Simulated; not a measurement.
Polymorphs of Be3Se2O

Theory: DFT PBE, scalar-relativistic, plane waves, PAW. Settings: cutoff 420 eV, Γ-centred meshes spaced at most about 0.3 Å⁻¹, and about 0.25 Å⁻¹ or finer for metals (2π included), Gaussian smearing. Spin is collinear in cells that carry moments; the others ran without spin or lost their moments.

Energies over the elements count from the elements' standard structures at the same level (O₂ as a molecule), with no fitted energy shifts.

All energies are static (0 K, no zero-point motion). Larger cells and other orderings weren't all tried, so the list isn't exhaustive. No dispersion correction is applied, so the spacing and binding between layers, chains or molecules are poorly described (P1 at 27.2 Å³/atom, P-62m, P6_3/mmc, P1 at 16.3 Å³/atom, P-3m1 and others), and this can change margins and order among such cells. Kohn–Sham gaps at this level usually fall short of measured ones. The zero gap of P6/mmm at 17.0 Å³/atom, P6/mmm at 15.6 Å³/atom may come from the functional, which often closes small gaps. The reference form of Se is held partly by dispersion forces, which this level lacks. Another magnetic order may lie lower.

Invented guesses were relaxed alike, and ends that match in structure, energy and magnetic state were merged. ΔE counts from the first row. Coordination counts O or Se atoms around Be (for each partner element, those within 1.25 times its shortest distance or 1.15 times the sum of covalent radii, where it is the nearest in units of that sum or under 1.3; a plus sign parts groups by distance over the sum of covalent radii; the shortest distance is added where it exceeds 1.18 times the sum of covalent radii; a slash parts the counts of unlike sites). The ends were matched against large subsets of the Crystallography Open Database and the Materials Project, so a missing match doesn't prove that a structure is unreported.

| # | reached from | type and space group | atoms | Å³/atom | coordination | ΔE (meV/atom) | gap on mesh (eV) | moments | in databases |
| --- | --- | --- | --- | --- | --- | --- | --- | --- | --- |
| 1 | a relaxed cell, shaken at random and relaxed again | P1 (No. 1) | 12 | 27.2 | Be 3 | 0 | 4.09 | none | no match |
| 2 | a cell proposed by chemical analogy | Cmc2_1 (No. 36) | 12 | 13.2 | Be 4 | 26 | 3.04 | none | no match |
| 3 | random cell | P-62m (No. 189) | 6 | 26.0 | Be 3 | 69 | 2.88 | none | no match |
| 4 | a cell proposed by chemical analogy | Imm2 (No. 44) | 6 | 13.4 | Be 2+2/4 | 69 | 1.50 | none | no match |
| 5 | In2GaAs3 type (I-4m2) | I-4m2 (No. 119) | 6 | 13.3 | Be 4 | 157 | 2.04 | none | no match |
| 6 | random cell | P6_3/mmc (No. 194) | 12 | 18.5 | Be 3/4 | 457 | 1.05 | none | no match |
| 7 | CsLi2F3 type (I4/mmm) | I4/mmm (No. 139) | 6 | 13.9 | Be 2/4 | 931 | 1.20 | none | no match |
| 8 | a relaxed cell, shaken at random and relaxed again | P1 (No. 1) | 12 | 16.3 | Be 3/4 | 1241 | 0.00 | none | no match |
| 9 | random cell | P6/mmm (No. 191) | 6 | 17.0 | Be 4 from 2.6 Å | 1364 | 0.00 | none | no match |
| 10 | Li3LaAs2 type (P-3m1) | P-3m1 (No. 164) | 6 | 12.4 | Be 3+1/6 from 2.8 Å | 1488 | 0.21 | none | no match |
| 11 | random cell | P6/mmm (No. 191) | 6 | 15.7 | Be 2 from 2.1 Å | 1530 | 0.00 | none | no match |
| 12 | GdSi2Rh3 type (P6/mmm) | P6/mmm (No. 191) | 6 | 15.6 | Be 4 | 1749 | 0.00 | parallel, 1.0 μB | no match |

The lowest: Space group P1 (No. 1), triclinic, a = 5.301 Å, b = 5.301 Å, c = 13.438 Å, α = 87.0°, β = 89.3°, γ = 60.0°. Be on its first site is surrounded by 1 O at 1.54 Å and 2 Se at 2.17 Å; Be on its second site has 1 O at 1.54 Å and 2 Se at 2.17 Å; Be on its third site has 1 O at 1.54 Å and 2 Se at 2.17 Å; Se on its first site has 3 Be at 2.17 Å; around O on its first site lie 3 Be at 1.54 Å; 7 more sites not described. Its energy over the elements is −1.263 eV/atom. A negative formation energy is needed for stability but isn't enough: competing phases decide. An observed structure of this formula, if there is one, may be missing.

```yaml
crystal:
  lattice:
    - [5.30127, 0.00000, 0.00000]
    - [2.65019, 4.59137, 0.00000]
    - [0.16429, 0.73036, 13.41757]
  atoms:
    - { symbol: Be, position: [0.69360, 0.00846, 0.90450] }
    - { symbol: Be, position: [0.72596, 0.99145, 0.40493] }
    - { symbol: Be, position: [0.98383, 0.29872, 0.90453] }
    - { symbol: Be, position: [0.01617, 0.28178, 0.40490] }
    - { symbol: Be, position: [0.27403, 0.71823, 0.90452] }
    - { symbol: Be, position: [0.30641, 0.70136, 0.40493] }
    - { symbol: Se, position: [0.31333, 0.35439, 0.82551] }
    - { symbol: Se, position: [0.35337, 0.31228, 0.48390] }
    - { symbol: Se, position: [0.65431, 0.66255, 0.98352] }
    - { symbol: Se, position: [0.67900, 0.67076, 0.32588] }
    - { symbol: O, position: [0.98382, 0.00847, 0.90451] }
    - { symbol: O, position: [0.01616, 0.99155, 0.40487] }
```

The second: Space group Cmc2_1 (No. 36), orthorhombic, a = 10.147 Å, b = 5.740 Å, c = 5.442 Å. Be on a site of symmetry 1 is surrounded by 1 O at 1.67 Å and 3 Se at 2.23–2.26 Å; Be on a site of symmetry m is surrounded by 2 O at 1.74–1.80 Å and 2 Se at 2.26 Å; Se has 4 Be at 2.23–2.26 Å; around O lie 4 Be at 1.67–1.80 Å. Counting O or Se atoms around Be, the first has Be 3 and the second has Be 4. Shaken at random and relaxed again, row 9 falls into row 8, 124 meV/atom lower, so it is a saddle point or a shallow minimum. Cells without such a test can be saddle points. Some candidate types were left out of the draw beforehand, so a known form may be missing.
